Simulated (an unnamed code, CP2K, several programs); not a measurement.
Energy against volume for BaZn2Te3 as one 6-atom ordering (I4/mmm) on the rocksalt lattice, at fixed shape and fractional coordinates, computed by several methods (PBE and r2SCAN, where shown, with plane waves in the unnamed code); the cell shown is that of r2SCAN. With free coordinates or axes held, a curve is too stiff, and on another method's shape its minimum isn't the method's own volume. Space group I4/mmm (No. 139), tetragonal; conventional cell a = 4.729 Å, c = 17.222 Å, 32.10 Å³ an atom. Ba is surrounded by 6 Te at 3.19–3.34 Å; Te is surrounded by 1 Zn at 2.57 Å and 1 Ba at 3.19 Å; Zn is surrounded by 2 Te at 2.57–2.85 Å; Te is surrounded by 2 Zn at 2.85 Å and 4 Ba at 3.34 Å. All values are calculated for a non-magnetic cell, which may be hypothetical. Energies count from each curve's lowest point; fits are third-order Birch-Murnaghan.

```cif
data_structure
_symmetry_space_group_name_H-M 'I4/mmm'
_symmetry_Int_Tables_number 139
_cell_length_a 4.7292
_cell_length_b 4.7292
_cell_length_c 17.2225
_cell_angle_alpha 90.000
_cell_angle_beta 90.000
_cell_angle_gamma 90.000
_cell_volume 385.18
loop_
_atom_site_label
_atom_site_type_symbol
_atom_site_symmetry_multiplicity
_atom_site_Wyckoff_symbol
_atom_site_fract_x
_atom_site_fract_y
_atom_site_fract_z
_atom_site_occupancy
Ba1 Ba 2 a 0.00000 0.00000 0.00000 1
Te1 Te 4 e 0.50000 0.50000 0.31469 1
Zn1 Zn 4 e 0.00000 0.00000 0.33473 1
Te2 Te 2 b 0.50000 0.50000 0.00000 1
```

light PBE (260 eV, its own mesh), on the shape of the cell shown:
```csv
V (Å³/atom),E (meV/atom)
29.530,40.78
30.814,11.47
32.098,0.00
33.382,0.30
34.666,9.18
35.950,27.64
```
The points scatter about a smooth fit, as a low cutoff and a light mesh can make them, so no fit is quoted.

PBE/DZVP (CP2K), on the shape of the cell shown:
```tsv
V (Å³/atom)	E (meV/atom)
28.246	118.22
30.172	40.34
32.098	3.81
34.024	0.00
35.950	16.71
```
The points scatter about a smooth fit, so no fit is quoted.

PBE/SZV (CP2K), on the shape of the cell shown:
```csv
V (Å³/atom),E (meV/atom)
28.246,273.16
30.172,134.94
32.098,52.04
34.024,12.17
35.950,0.00
```
The lowest point is an end point, so the minimum isn't bracketed.

PBE, on the shape of its own relaxed cell:

| V (Å³/atom) | E (meV/atom) |
| --- | --- |
| 30.567 | 14.37 |
| 31.542 | 3.37 |
| 32.518 | 0.00 |
| 33.493 | 3.05 |
| 34.469 | 11.50 |

V₀ = 32.51 Å³ an atom and B₀ = 35 GPa.

**Question.** r2SCAN, on the shape of its own relaxed cell, gives
```
V (Å³/atom)  E (meV/atom)
     30.172         16.09
     31.135          3.83
     32.098          0.00
     33.061          3.34
     34.024         12.74
```
What equilibrium volume and bulk modulus follow?

**Answer.** V₀ = 32.11 Å³ an atom and B₀ = 40 GPa.

Wall-clock times with 6 atoms in the input, where recorded: PBE single point in the unnamed code (11 runs), 1.9 to 7.3 s each; r2SCAN single point in the unnamed code (5 runs), 16 to 17 s each. They ran on 2 threads of Arm Neoverse V2. The times give a sense of scale, and aren't a controlled comparison. The hosts were shared with other jobs. The unnamed code was a development build.
